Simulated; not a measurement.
All numbers below come from DFT PBE, scalar-relativistic, plane waves, PAW. Settings: cutoff 420 eV, Γ-centred meshes spaced at most about 0.3 Å⁻¹ (2π included), Gaussian smearing. No spin polarisation.

Temperature and zero-point effects are left out.

Two forms of AlGa₃O₆ were relaxed alike.

A.

```
Al Ga O
1.0
     2.49775    1.44207    4.49758
    -2.49775    1.44207    4.49758
     0.00000   -2.88415    4.49758
Al Ga O
1 3 6
Direct
  0.14964 0.14964 0.14964
  0.35939 0.35939 0.35939
  0.85501 0.85501 0.85501
  0.64425 0.64425 0.64425
  0.25135 0.54295 0.94700
  0.54295 0.94700 0.25135
  0.94700 0.25135 0.54295
  0.76479 0.43286 0.05277
  0.43286 0.05277 0.76479
  0.05277 0.76479 0.43286
```

B.

```
Al Ga O
1.0
     3.05397    0.00000    0.00000
     0.58375    4.92085    0.00000
     0.44539    1.51027    7.87185
Al Ga O
1 3 6
Direct
  0.62272 0.33226 0.10044
  0.28587 0.96018 0.84215
  0.21193 0.80200 0.28300
  0.75208 0.48139 0.64536
  0.71610 0.69667 0.40879
  0.36929 0.67888 0.07923
  0.29046 0.27435 0.63417
  0.81782 0.76275 0.76277
  0.73365 0.17756 0.92017
  0.13147 0.19066 0.21224
```

**Question.** Which form is favoured at zero pressure, and by what margin per atom?

**Answer.** A is lower, by 49 meV/atom. A has Al and Ga ordered on corundum sites, space group R3 (No. 146), 9.7 Å³/atom and a gap of 3.05 eV on its mesh; B has space group P1 (No. 1), 11.8 Å³/atom and a gap of 2.43 eV. Counting O atoms around Al and Ga (those within 1.25 times the shortest such distance or 1.15 times the sum of covalent radii; a plus sign parts nearer from farther groups; a slash parts the counts of unlike sites), A has Al 6, Ga 3+3/6 and B has Al 4, Ga 4/6. The denser one is the lower, and pressure would at first widen the difference. In A, Al is surrounded by 6 O at 1.90–1.99 Å; Ga on its first site has 3 O at 1.94 Å and 3 O at 2.12 Å; O on its first site has 2 Ga at 1.94–1.95 Å, 1 Al at 1.99 Å and 1 Ga at 2.12 Å; 3 more sites not described. In B, Al has 4 O at 1.76–1.84 Å; Ga on its first site has 6 O at 1.94–2.14 Å; around O on its first site lie 2 Ga at 1.84–1.86 Å and 1 Ga at 1.99 Å; 7 more sites not described. Both come from invented guesses. Shaken at random and relaxed again, B came back. Checks on A: no imaginary mode on a 2×2×2 q mesh.

Kohn–Sham gaps at this level usually fall short of measured ones. Cells without such a test can be saddle points.
